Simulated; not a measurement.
Method: DFT PBE, scalar-relativistic, plane waves, PAW. All cells share a 420 eV cutoff and Γ-centred k meshes spaced about 0.3 Å⁻¹ or finer (0.25 for metals, 2π included). No spin polarisation.

All energies are static (0 K, no zero-point motion).

Two forms of NbPS were relaxed alike.

A.

```cif
data_structure
_symmetry_space_group_name_H-M 'C2/m'
_symmetry_Int_Tables_number 12
_cell_length_a 9.2065
_cell_length_b 3.3810
_cell_length_c 7.2662
_cell_angle_alpha 90.000
_cell_angle_beta 117.699
_cell_angle_gamma 90.000
_cell_volume 200.26
loop_
_atom_site_label
_atom_site_type_symbol
_atom_site_symmetry_multiplicity
_atom_site_Wyckoff_symbol
_atom_site_fract_x
_atom_site_fract_y
_atom_site_fract_z
_atom_site_occupancy
Nb1 Nb 4 i 0.35004 0.50000 0.79245 1
P1 P 4 i 0.10641 0.50000 0.91224 1
S1 S 4 i 0.15309 0.00000 0.56203 1
```

B.

```cif
data_structure
_symmetry_space_group_name_H-M 'C2/m'
_symmetry_Int_Tables_number 12
_cell_length_a 8.7393
_cell_length_b 3.2883
_cell_length_c 7.6455
_cell_angle_alpha 90.000
_cell_angle_beta 118.002
_cell_angle_gamma 90.000
_cell_volume 193.99
loop_
_atom_site_label
_atom_site_type_symbol
_atom_site_symmetry_multiplicity
_atom_site_Wyckoff_symbol
_atom_site_fract_x
_atom_site_fract_y
_atom_site_fract_z
_atom_site_occupancy
Nb1 Nb 4 i 0.65843 0.50000 0.20366 1
P1 P 4 i 0.14092 0.00000 0.52736 1
S1 S 4 i 0.91126 0.50000 0.11374 1
```

Task: Which placement of the atoms is lower in energy, and by how much?

Result: B is lower, by 19 meV/atom. The two share one framework of sites and differ in which element sits where. A has space group C2/m (No. 12), 16.7 Å³/atom and no gap on its mesh; B has space group C2/m (No. 12), 16.2 Å³/atom and no gap. Counting P or S atoms around Nb (for each partner element, those within 1.25 times its shortest distance or 1.15 times the sum of covalent radii, where it is the nearest in units of that sum or under 1.3), A and B both have Nb 8. B holds P–P pairs (shortest 2.30 Å); in A the shortest P–P distance is 2.79 Å. The denser one is the lower, and pressure would at first widen the difference. Both come from trial cells of a structure search, whose lowest cell (Immm, 16.4 Å³/atom) lies 90 meV/atom below the lower of the two. The part of the Crystallography Open Database at hand lists NbPS in space group No. 71, which no cell shown has.

For metals, differences of a few meV/atom aren't resolved. Cells relaxed within their symmetry can be saddle points.

Run times: 3 of the runs behind this (PBE cell relaxation; inputs of 6 atoms) took 2.7 to 6 min of wall time each, on one thread of Intel Xeon Platinum 8259CL (Skylake/Cascade Lake). Launch command: `dft run input.yaml --threads 1 --pin off --max-ram 2560MiB --backend cpu --events-out ev --progress --plain --runs-dir out`. The hosts were shared with other jobs. The program was a development build.
